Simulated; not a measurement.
GaP as a honeycomb monolayer, relaxed with r2SCAN: 6 runs in a plane-wave code, each a construction of maximally localised Wannier functions. The sheet's in-plane cell has a = 3.869 Å, b = 3.869 Å (γ = 120.0°), and its outermost atoms lie 0.27 Å apart along the normal. Around Ga lie 3 P at 2.25 Å; around P lie 3 Ga at 2.25 Å. The structure was generated, not taken from experiment, and needn't be the ground state; no magnetic order is allowed.

```
CELL_PARAMETERS angstrom
3.86905 0.00000 0.00000
-1.93452 3.35069 0.00000
0.00000 0.00000 24.60000
ATOMIC_POSITIONS crystal
Ga 0.33333 0.66667 0.32780
P 0.66667 0.33333 0.33886
```
Two periodic directions, a and b.

Windows count from the top of the filled bands; a dash means that no such window was set (without an outer window there is no disentanglement).

```tsv
functional	SCF mesh	trial orbitals	functions	mesh	window (eV)	frozen (eV)	Ω total (Å²)	Ω invariant (Å²)	largest spread (Å²)	least projectability	interpolation miss of the model's filled bands (eV, to the nearest computed level)
PBE	6×6×1	P s, P p	4	12×12×1	–	–	8.40	7.54	2.74	0.73	0.010
PBE	6×6×1	P p	3	6×6×1	–	–	8.99	8.53	3.01	0.60	0.095
r2SCAN	6×6×1	P s, P p	4	6×6×1	–	–	7.64	6.74	2.56	0.74	0.085
PBE+SOC	6×6×1	P s, P p	8	6×6×1	–	–	15.59	13.77	2.61	0.73	–
```

Problem. Estimate from these rows what the further settings give.

| functional | SCF mesh | trial orbitals | functions | mesh | window (eV) | frozen (eV) |
| --- | --- | --- | --- | --- | --- | --- |
| PBE | 6×6×1 | P s, P p | 4 | 6×6×1 | – | – |
| PBE+SOC | 6×6×1 | P p | 6 | 6×6×1 | – | – |

Solution.

| functional | SCF mesh | trial orbitals | functions | mesh | window (eV) | frozen (eV) | Ω total (Å²) | Ω invariant (Å²) | largest spread (Å²) | least projectability | interpolation miss of the model's filled bands (eV, to the nearest computed level) |
| --- | --- | --- | --- | --- | --- | --- | --- | --- | --- | --- | --- |
| PBE | 6×6×1 | P s, P p | 4 | 6×6×1 | – | – | 7.79 | 6.88 | 2.61 | 0.73 | 0.099 |
| PBE+SOC | 6×6×1 | P p | 6 | 6×6×1 | – | – | 17.97 | 17.06 | 3.01 | 0.60 | – |

For P s, P p with PBE the spread goes 7.79 Å² (6×6×1), 8.40 Å² (12×12×1): finite differences on a coarse mesh understate it.

Only the levels marked +SOC include spin-orbit coupling.

Timing: 6 timed runs behind this (inputs of 2 atoms) took 2.2 to 11 s of wall time each (median 4 s), on 4 threads of Intel Xeon Platinum 8488C (Sapphire Rapids). Launch command: `dft run input.yaml --threads 4 --pin off --max-ram 5529MiB --backend cpu --events-out ev --progress --plain --runs-dir out`. The hosts were shared with other jobs. The program was a development build.
